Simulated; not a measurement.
# CsCl: a single-point run

The task is a single-point run on CsCl. The structure is shown as the input types it. The cell is built on a prototype (rocksalt) and needn't be the phase found in nature.

Program: an electronic-structure code. Level of theory: density functional or hybrid calculation with the settings of its input, plane waves (as first typed). These are calculated values, not measurements.

4 further runs of the same task are left out: 3 that didn't finish, 1 set aside as unsound or not needed.

### 1 Starting point

It takes space group Fm-3m (No. 225, cubic). Conventional cell: a = 7.005 Å, b = 7.005 Å, c = 7.005 Å, α = 90.00°, β = 90.00°, γ = 90.00°. Cs (site symmetry m-3m) is surrounded by 6 Cl at 3.50 Å. Around Cl (site symmetry m-3m) lie 6 Cs at 3.50 Å.

As a file:

```cif
data_structure
_symmetry_space_group_name_H-M 'Fm-3m'
_symmetry_Int_Tables_number 225
_cell_length_a 7.0046
_cell_length_b 7.0046
_cell_length_c 7.0046
_cell_angle_alpha 90.000
_cell_angle_beta 90.000
_cell_angle_gamma 90.000
_cell_volume 343.67
loop_
_atom_site_label
_atom_site_type_symbol
_atom_site_symmetry_multiplicity
_atom_site_Wyckoff_symbol
_atom_site_fract_x
_atom_site_fract_y
_atom_site_fract_z
_atom_site_occupancy
Cs1 Cs 4 a 0.00000 0.00000 0.00000 1
Cl1 Cl 4 b 0.50000 0.00000 0.00000 1
```

### 2 The run

Input file input.yaml:

```yaml
crystal:
  lattice:
    - [0.0, 3.502289692, 3.502289692]
    - [3.502289692, 0.0, 3.502289692]
    - [3.502289692, 3.502289692, 0.0]
  atoms:
    - { symbol: Cs, position: [0.0, 0.0, 0.0] }
    - { symbol: Cl, position: [0.5, 0.5, 0.5] }
kpoints:
  mp_grid: { grid: [4, 4, 4] }
hamiltonian:
  xc: r2scan
scf:
  occupations: { method: fixed }
  n_extra_bands: 4
  max_iter: 52
output:
  forces: true
  stress: true
  eigenvalues: true
basis:
  ecutwfc: 120
```

Started as:

```sh
dft run input.yaml --threads 4 --pin off --max-ram 3686MiB --backend cpu --events-out ev --progress --plain --runs-dir out
```

**Question.** How will this run end, and is anything wrong with its input?

The program finished normally, with warnings (cutoff below recommended). Its log warns: «basis.ecutwfc = 120 eV is below the records' recommended 500 eV ...»

Look at the input: basis.ecutwfc is 120. The basis cutoff is far too low: the plane waves can't represent the orbitals near the cores. The potentials' recommended cutoff is 500 eV.

To check: delete basis.ecutwfc (the default then holds).

Cost: of two timed runs behind this (inputs of 2 atoms), the shorter took 2.9 s of wall time and the longer 6.3 s, on 4 threads (processor not recorded). Of these: r2SCAN single point, 6.3 s. The program was a development build.
